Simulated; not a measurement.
All numbers below come from DFT PBE, scalar-relativistic, plane waves, PAW. Settings: cutoff 420 eV, Γ-centred meshes spaced at most about 0.3 Å⁻¹, and about 0.25 Å⁻¹ or finer for metals (2π included), Gaussian smearing. No spin polarisation in the final relaxations.

Temperature and zero-point effects are left out. All come from trial cells, and lower structures may exist.

Question: Which of these relaxed structures of LaSc₂F is the lowest in energy?
1.

```xyz
4
Lattice="3.4695 0.0000 0.0000 -1.7347 3.0047 0.0000 0.0000 0.0000 9.7867" Properties=species:S:1:pos:R:3 pbc="T T T"
La    1.7347    1.0016    4.8933
Sc    0.0000    2.0031    7.7583
Sc    0.0000    2.0031    2.0283
F     0.0000    2.0031    0.0000
```

2.

```xyz
4
Lattice="5.5834 0.0000 0.0000 -2.7917 4.8353 0.0000 0.0000 0.0000 4.4567" Properties=species:S:1:pos:R:3 pbc="T T T"
La    0.0000    0.0000    2.2283
Sc    0.0000    3.2236    0.0000
Sc    2.7917    1.6118    0.0000
F     0.0000    0.0000    0.0000
```

3.

```xyz
4
Lattice="4.2355 0.0000 0.0000 0.0000 4.2355 0.0000 0.0000 0.0000 5.4755" Properties=species:S:1:pos:R:3 pbc="T T T"
La    2.1177    2.1177    0.0000
Sc    0.0000    0.0000    0.0000
Sc    0.0000    0.0000    2.7377
F     2.1177    2.1177    2.7377
```

4.

```xyz
4
Lattice="-1.9221 1.9221 6.0386 1.9221 -1.9221 6.0386 1.9221 1.9221 -6.0386" Properties=species:S:1:pos:R:3 pbc="T T T"
La    0.0000    0.0000    0.0000
Sc    0.0000    0.0000    8.3343
Sc    0.0000    0.0000    3.7430
F     0.0000    0.0000    6.0386
```

Answer: 4. It has space group I4/mmm (No. 139); the next, 1, with space group P-6m2 (No. 187), lies 130 meV/atom higher. Counting La or Sc atoms around F (for each partner element, those within 1.25 times its shortest distance or 1.15 times the sum of covalent radii, where it is the nearest in units of that sum or under 1.3), the lowest has F 6 and the next has F 2.

A magnetic state wasn't ruled out in cells without spin, among them P6/mmm. Cells relaxed within their symmetry can be saddle points. Some candidate types were left out of the draw beforehand, so a known form may be missing.

Time and hardware: 4 of the runs behind this (PBE cell relaxation; inputs of 4 atoms) took 2.2 to 7.9 min of wall time each, on one thread of Arm Neoverse V1. Launch command: `dft run input.yaml --threads 1 --pin off --max-ram 2560MiB --backend cpu --events-out ev --progress --plain --runs-dir out`. The hosts were shared with other jobs. The program was a development build.
